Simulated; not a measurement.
Two states of Ba2LuRuNO5

```yaml
crystal:
  lattice:
    - [0.08868, 4.30148, 4.43696]
    - [4.13273, 0.20150, 4.32414]
    - [4.28829, 4.34421, 0.04595]
  atoms:
    - { symbol: Lu, position: [0.02070, 0.98038, 0.97584] }
    - { symbol: O, position: [0.74086, 0.25255, 0.26082] }
    - { symbol: O, position: [0.26315, 0.73249, 0.25731] }
    - { symbol: O, position: [0.27178, 0.73769, 0.74415] }
    - { symbol: N, position: [0.72262, 0.26580, 0.74802] }
    - { symbol: O, position: [0.26322, 0.26392, 0.71272] }
    - { symbol: O, position: [0.74264, 0.74069, 0.24506] }
    - { symbol: Ru, position: [0.50917, 0.49894, 0.49340] }
    - { symbol: Ba, position: [0.24613, 0.26096, 0.24660] }
    - { symbol: Ba, position: [0.76368, 0.76058, 0.73548] }
```

Method: PBE, with U_eff = 2.64 eV on Ru d, V = 0.99 eV between Ru d and N p within 2.38 Å (all-electron-ortho-atomic projectors); PAW, plane waves to 420 eV, 4×4×4 Γ-centred mesh, fermi-dirac occupations (width 0.1 eV), atoms fixed. The cell carries a charge of -1 e on a uniform background.

State A: Ru8 up (collinear spin). State B: N5 up, Ru8 up (collinear spin).

Problem. Which state is lower, and how do they differ?

Solution. State B is lower by 18.6 meV an atom at zero smearing; in free energy at this smearing B lies -17.7 meV an atom from A.

| state | free energy (meV/atom) | largest moment in a small sphere (μB) | net moment (μB/cell) | gap on mesh (eV) | pressure (GPa) | largest force (eV/Å) |
| --- | --- | --- | --- | --- | --- | --- |
| A | 17.7 | 0.55 | 1.02 | 0.24 | n/a | 3.42 |
| B | 0.0 | 1.34 | 2.97 | 0.34 | n/a | 3.15 |

Origin: a cell with a point defect, so it need not be a known compound. Caveats: atoms or cell far from equilibrium; charged cell with a uniform background; the k mesh is coarse if the cell is a metal; the gap is not wide against the smearing.

Timing: of two timed runs behind this (inputs of 10 atoms), the shorter took 49 s of wall time and the longer 8 min, on 2 threads of Intel Xeon Platinum 8488C (Sapphire Rapids). Launch command: `dft run input.yaml --threads 2 --pin off --max-ram 5120MiB --backend cpu --events-out ev --progress --plain --runs-dir out`. The hosts were shared, and the program was a development build.
